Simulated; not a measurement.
Level: PBE, no spin polarisation; 420 eV; 5×5×5 Γ-centred mesh; fermi-dirac occupations (width 0.1 eV); the program, fixed geometry.

Computed maps in the lattice plane spanned by b (left to right, 7.17 Å, 22 points from zero) and c (bottom to top, 7.17 Å, 22 points from zero), 60° apart, at height 0.250 along a. The fields are smooth PAW ones with compensation charges, not the true ones near nuclei.

Valence density. Digits on a logarithmic scale: 0 up to 0.03 e/Å³, each further digit a factor of 1.6, 9 from 1.3 e/Å³ up:
```
4555543211224555544334
4677765321124677765433
5688887531124688887543
4688788753124688788754
4578747874213688658864
4468866885312478867875
4346888886411257888875
3234678876420135788875
3212456665320012466665
3222234444310001234444
2333322222211221112222
3455543211123344321112
3567776421124566543111
3578888642124678875321
3578878864224688887532
2478726886324688678753
2368862787423578648864
3246887887532468877875
3224688887532246888875
4212467776532134678875
4322234555432223456665
4443322333323334444544
```

ELF. Ten even steps from '0' (0.00) to '9' (0.90):
```
2478862000014787631111
3799998500027999985201
4898899950028998899621
3896128984017995039951
1697000997104995003983
1389400698401799100896
2159974799600389955897
3016999999610048999998
3001589998510003799997
1000026776200000147874
0012100122000110001221
0378851000002566410000
2799998400026899874000
2899999960027999998500
1899537994017997699950
0599300798106994008982
0189700399502897002996
2049973599810599401898
3005999999820169976898
3000489999710015899997
1000015887300001368874
1133200122001332113432
```

Problem. The cell is Cs$_{2}$TiBr$_{6}$. Which atoms lie within 0.2 Å of this plane, and where (fractions of b and c)?

Solution. Cs at (0.25, 0.25), Br at (0.77, 0.23), Br at (0.77, 0.77), Br at (0.23, 0.77). The whole cell:
```
Ti Cs Br
1.0
     0.00000    5.07347    5.07347
     5.07347    0.00000    5.07347
     5.07347    5.07347    0.00000
Ti Cs Br
1 2 6
Direct
  0.00000 0.00000 0.00000
  0.25000 0.25000 0.25000
  0.75000 0.75000 0.75000
  0.76500 0.23500 0.23500
  0.23500 0.76500 0.23500
  0.23500 0.76500 0.76500
  0.76500 0.23500 0.76500
  0.23500 0.23500 0.76500
  0.76500 0.76500 0.23500
```

Origin: a known structure type with other elements, at an estimated volume, so it need not be a known compound. Caveats: atoms or cell far from equilibrium.

The run behind this (9 atoms in its input) took 74 s of wall time on one thread (processor not recorded). The program was a development build.
